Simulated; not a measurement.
## How settings move the G0W0 gap of RbH (rocksalt)

Rocksalt RbH, relaxed with r2SCAN; one-shot G0W0 without spin-orbit coupling. (Simulation; spin polarisation is off.)

```xyz
2
Lattice="0.0000 3.0021 3.0021 3.0021 0.0000 3.0021 3.0021 3.0021 0.0000" Properties=species:S:1:pos:R:3 pbc="T T T"
Rb    0.0000    0.0000    0.0000
H     3.0021    3.0021    3.0021
```

Gaps are read over the mesh points alone. G0W0 values are finite-basis, finite-mesh values.
```csv
start,potentials,frequency model,mesh,empty bands,screening cutoff (eV),Kohn-Sham gap (eV),G0W0 gap (eV),rough cost
PBE,PAW,contour deformation,4×4×4,87,80,2.91,4.92,7 core-seconds
PBE,PAW,contour deformation,4×4×4,203,140,2.91,5.02,30 core-seconds
PBE,PAW,contour deformation,4×4×4,373,210,2.91,5.06,2.2 core-minutes
PBE,PAW,contour deformation,6×6×6,87,80,2.91,4.94,40 core-seconds
PBE,PAW,Godby-Needs pole,4×4×4,203,140,2.91,5.22,40 core-seconds
PBE,norm-conserving,contour deformation,4×4×4,203,140,2.91,5.03,60 core-seconds
LDA,PAW,contour deformation,4×4×4,203,140,2.52,4.81,30 core-seconds
r2SCAN,PAW,contour deformation,4×4×4,203,140,3.32,5.37,40 core-seconds
```

Over the mesh points the PBE gap of 2.91 eV becomes a quasiparticle gap of 5.06 eV (direct at L), a change of +2.15 eV. Renormalisation factors Z lie between 0.72 and 0.82.

Raising bands and cutoff together moves the gap by +0.10 eV (80 to 140 eV), then +0.04 eV (140 to 210 eV); the last step is still large, so the basis limit isn't reached. A 6×6×6 mesh in place of 4×4×4 changes the opening over PBE by +0.02 eV (the gap on the mesh by +0.02 eV). The Godby-Needs plasmon pole differs from contour deformation by +0.20 eV. Norm-conserving potentials (wave cutoff 980 eV against 420 eV) shift the quasiparticle gap by +0.01 eV and the PBE gap by 0.00 eV. Starting from LDA (2.52 eV against PBE's 2.91 eV) gives 4.81 eV, -0.21 eV from G0W0@PBE at the same screening cutoff. Starting from r2SCAN (3.32 eV against PBE's 2.91 eV) gives 5.37 eV, +0.35 eV from G0W0@PBE at the same screening cutoff. r2SCAN runs take a wave cutoff of 500 eV.
